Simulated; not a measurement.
**Energy, volume and coordination in Ge6Pd**

The calculation used DFT PBE, scalar-relativistic, plane waves, PAW. All cells share a 420 eV cutoff and Γ-centred k meshes spaced about 0.3 Å⁻¹ or finer (0.25 for metals, 2π included). No spin polarisation.

These are static total energies at zero pressure. Rows are sorted by volume; energies count from the lowest form computed. Coordination counts Ge atoms around Pd (those within 1.25 times the shortest such distance or 1.15 times the sum of covalent radii).

```csv
row,form,source,atoms,coordination,V (Å³/atom),gap on mesh (eV),ΔE (meV/atom)
1,Cmcm,invented,14,Pd 8,19.3,0,57
2,P4/mmm,invented,7,Pd 8,19.8,0,111
3,I4/mmm,invented,7,Pd 8,19.8,0,114
4,P-31m,invented,7,Pd 6,19.8,0,?
5,P-3m1,invented,7,Pd 6,23.0,0,0
```

The cell of row 4:

```
Ge Pd
1.0
     5.14636    0.00000    0.00000
    -2.57318    4.45687    0.00000
     0.00000    0.00000    6.05234
Ge Pd
6 1
Cartesian
  1.6770 2.9047 1.8223
  -1.6770 2.9047 4.2301
  3.3541 0.0000 4.2301
  0.8961 1.5521 4.2301
  -0.8961 1.5521 1.8223
  1.7923 0.0000 1.8223
  0.0000 0.0000 0.0000
```

Problem. Estimate the missing energy, and say where the row ranks.

Solution. 178 meV/atom, which puts it above row 3, the highest in the table. Counting Ge atoms around Pd, row 4 and the lowest form (row 5) both have Pd 6. The lowest form (row 5) holds Ge–Ge nets (shortest 2.51 Å); in row 4 the shortest Ge–Ge distance is 2.87 Å, near bonding range too.

An observed structure of this formula, if there is one, may be missing.

Cells relaxed within their symmetry can be saddle points. Some structure types and database cells were kept out of the candidates from the start, so a known form may be missing.

Pd coordination alone doesn't set the energy order: six Ge neighbours occur in both the lowest form and the highest, at 178 meV/atom, with the eight-coordinate forms in between. Density doesn't either, since the most compact cell, Cmcm, is second lowest. The Ge–Ge contacts offer a better clue for the two P-3m1 and P-31m forms. A shortest distance of 2.51 Å is close to a normal covalent Ge–Ge bond, whereas 2.87 Å is well beyond one and implies weak, delocalised bonding at most. In so Ge-rich a compound, directional s–p bonding within the Ge framework probably outweighs the gain from packing more Ge around Pd, and the open volume of P-3m1 fits that picture. The same openness suggests that compression would favour Cmcm, which is much denser and only 57 meV/atom higher. The energies rank these forms against each other only; whether any of them would survive decomposition into elemental Ge and a Pd-richer germanide is a separate question.

Cost: 11 of the runs behind this (1 unconverged or failed) lasted 15 s to 12 min of wall time each (median 86 s), on 1 to 3 threads of Intel Xeon 6975P-C (Granite Rapids). For example: PBE cell relaxation (9 runs, 7 to 14 atoms), 15 s to 5.1 min each on one thread; PBE phonon run, 12 min on 3 threads. Launch command of the longest: `dft run input.yaml --threads 3 --pin off --max-ram 7680MiB --backend cpu --events-out ev --progress --plain --runs-dir out`. The times give a sense of scale, and aren't a controlled comparison. The hosts were shared, and the program was a development build.
